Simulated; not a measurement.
## A relaxed cell of CsRbCl$_{3}$ against its rivals

Atoms and cell were relaxed at zero pressure (23.0 % in volume from the start). The relaxed cell:

```
Cl Cs Rb
1.0
     6.19234    0.00000    0.00000
     0.00000    6.19234    0.00000
     0.00000    0.00000    6.19234
Cl Cs Rb
3 1 1
Direct
  0.00000 0.50000 0.50000
  0.50000 0.00000 0.50000
  0.50000 0.50000 0.00000
  0.00000 0.00000 0.00000
  0.50000 0.50000 0.50000
```

Space group Pm-3m (No. 221); conventional cell a = 6.192 Å, b = 6.192 Å, c = 6.192 Å, α = 90.00°, β = 90.00°, γ = 90.00°.

Computed with plane-wave PAW DFT: PBE, 420 eV cutoff, 5×5×5 Γ-centred mesh, fermi-dirac occupations of width 0.050 eV. Spin: none; no U, no spin-orbit coupling.

Problem. What is its formation energy?

Solution. -1.310 eV an atom at 0 K against the elements' lowest computed crystals and the free molecules of gases, with no empirical correction.

Problem. Does it lie on the convex hull?

Solution. Among the phases that we computed and relaxed alike, the lowest mixture with other formulas is 20 % Cl₂ + 40 % CsCl + 40 % RbCl (shares of atoms). The cell lies 288 meV an atom above it, so it would gain by splitting into them.

The start was: a known structure type with other elements put in, at an estimated volume. An invented cell need not be a known compound.

Caveats: an odd electron count without spin, so a state with a moment may lie lower; differences under 20 meV an atom lie within the error of meshes and cutoff; the relaxation keeps the start's symmetry, so a distorted cell may lie lower; a metal without spin among anions, where moments or a distortion may lower the energy.

The run behind this (5 atoms in its input) took 15 s on 2 threads (processor not recorded). The command was `dft run input.yaml --threads 2 --pin off --max-ram 3584MiB --backend cpu --events-out ev --progress --plain --runs-dir out`. The program was a development build.
